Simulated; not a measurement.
# Two states of CrF3

```
Cr F
1.0
     3.94906    0.00000    0.00000
     0.00000    3.94906    0.00000
     0.00000    0.00000    3.94906
Cr F
1 3
Direct
  0.00000 0.00000 0.00000
  0.50000 0.00000 0.00000
  0.00000 0.50000 0.00000
  0.00000 0.00000 0.50000
```

Single point with r2SCAN. Cutoff 500 eV, PAW datasets, 6×6×6 Γ-centred k mesh, fermi-dirac filling (width 0.0312 eV).

State A: Cr1 up (collinear spin). State B: no moments (no spin polarisation).

Q: Compare the two self-consistent states.

A: State A is lower by 691.2 meV an atom at zero smearing; in free energy at this smearing B lies +686.8 meV an atom from A.

```json
{"state": "A", "free energy (meV/atom)": "0.0", "largest moment in a small sphere (μB)": "2.47", "net moment (μB/cell)": "3.00", "gap on mesh (eV)": "1.60", "pressure (GPa)": "-10.7", "largest force (eV/Å)": "0.00"}
{"state": "B", "free energy (meV/atom)": "686.8", "largest moment in a small sphere (μB)": "0.00", "net moment (μB/cell)": "0.00", "gap on mesh (eV)": "metal", "pressure (GPa)": "-14.7", "largest force (eV/Å)": "0.00"}
```

Origin: a known structure type with other elements, at an estimated volume, so it need not be a known compound. Caveats: atoms or cell far from equilibrium; odd electron count without spin polarisation, so a magnetic state may lie lower.

Timing: of two timed runs behind this (inputs of 4 atoms), the shorter needed 29 s of wall time and the longer 41 s, on one thread (processor not recorded). The program was a development build.
